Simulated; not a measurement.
These are results of DFT PBE, scalar-relativistic, plane waves, PAW, and for the lanthanide a 4f-in-core norm-conserving potential, not measurements. All cells share a 630 eV cutoff and Γ-centred k meshes spaced at most about 0.3 Å⁻¹ (about 0.25 or finer for metals, 2π included). No spin polarisation.

Temperature and zero-point effects are left out.

Two forms of Li₃Dy were relaxed alike.

A. Space group Fm-3m (No. 225), cubic, a = 7.172 Å. Li on a site of symmetry m-3m is surrounded by 8 Li at 3.11 Å and 6 Dy at 3.59 Å; Li on a site of symmetry -43m is surrounded by 4 Dy at 3.11 Å, 4 Li at 3.11 Å and 6 Li at 3.59 Å; around Dy lie 8 Li at 3.11 Å and 6 Li at 3.59 Å.

B. Space group Pm-3m (No. 221), cubic, a = 4.599 Å. Li has 4 Dy at 3.25 Å and 8 Li at 3.25 Å; Dy has 12 Li at 3.25 Å.

Task: Which would you expect to be lower, and how large is the difference?

Result: A is lower, by 41 meV/atom. A has the BiF3 (D0_3) type, space group Fm-3m (No. 225), 23.1 Å³/atom and no gap on its mesh; B has the Cu3Au (L1_2) type, space group Pm-3m (No. 221), 24.3 Å³/atom and no gap. Counting all near atoms (those within 1.25 times the shortest distance at each site; a plus sign parts nearer from farther groups), A has Li 8+6, Dy 8+6 and B has Li 12, Dy 12. The denser one is the lower, and pressure would at first widen the difference. Even the lower one lies +0.23 eV/atom against the reference forms of the elements (uncorrected), so neither is stable at this level. Both come from invented guesses. The lowest form computed isn't among them: it has space group P4/mmm (No. 123), 22.6 Å³/atom and lies 119 meV/atom below the best shown.

Cells relaxed within their symmetry can be saddle points. Some structure types and database cells were kept out of the candidates from the start, so a known form may be missing.

The lanthanide is trivalent by construction, without f bands, f moments or other valences.
